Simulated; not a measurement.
Method: DFT PBE, scalar-relativistic, plane waves, PAW. Settings: cutoff 420 eV, Γ-centred meshes spaced at most about 0.3 Å⁻¹, and about 0.25 Å⁻¹ or finer for metals (2π included), Gaussian smearing. No spin polarisation.

These are static total energies at zero pressure.

Question: Order these relaxed structures of Mg₂BeSeO₂ by energy, lowest first, with the energy over the lowest of them.
A.

```
Mg Be Se O
1.0
     2.69470   -6.18818    0.00000
     2.69470    6.18818    0.00000
     0.00000    0.00000    2.81394
Mg Be Se O
2 1 1 2
Cartesian
  2.6947 -3.3819 0.0000
  2.6947 3.3819 0.0000
  2.6947 0.0000 1.4070
  0.0000 0.0000 0.0000
  1.3474 -3.0941 1.4070
  1.3474 3.0941 1.4070
```

B.

```
Mg Be Se O
1.0
     2.86894    0.00000    0.00000
     0.00000    5.88336    0.00000
     0.00000    0.00000    6.14198
Mg Be Se O
2 1 1 2
Direct
  0.00000 0.26856 0.00000
  0.00000 0.73144 0.00000
  0.50000 0.00000 0.50000
  0.50000 0.50000 0.50000
  0.50000 0.50000 0.00000
  0.00000 0.00000 0.50000
```

C.

```
Mg Be Se O
1.0
     3.06557    0.00000    0.00000
     0.00000    3.06557    0.00000
     0.00000    0.00000   10.03276
Mg Be Se O
2 1 1 2
Cartesian
  1.5328 0.0000 6.0366
  0.0000 1.5328 3.9961
  1.5328 1.5328 0.0000
  0.0000 0.0000 0.0000
  1.5328 0.0000 3.9365
  0.0000 1.5328 6.0963
```

Answer: C (0 meV/atom), B (308 meV/atom), A (377 meV/atom). Forms: C P-4m2; B Pmmm; A Cmmm. Counting O or Se atoms around Be and Mg (for each partner element, those within 1.25 times its shortest distance or 1.15 times the sum of covalent radii, where it is the nearest in units of that sum or under 1.3; a plus sign parts groups by distance over the sum of covalent radii; the shortest distance is added where it exceeds 1.18 times the sum of covalent radii): C has Mg 5, Be 4; B has Mg 2, Be 2; A has Mg 4+1, Be 4 from 3.0 Å. All come from invented guesses. The lowest form computed isn't among them: it has space group P4/mmm (No. 123), 12.0 Å³/atom and lies 251 meV/atom below the best shown.

No dispersion correction is applied, so the spacing and binding between layers, chains or molecules are poorly described (P-4m2, Pmmm), and this can change margins and order among such cells. Cells relaxed within their symmetry can be saddle points. Some structure types and database cells were kept out of the candidates from the start, so a known form may be missing.
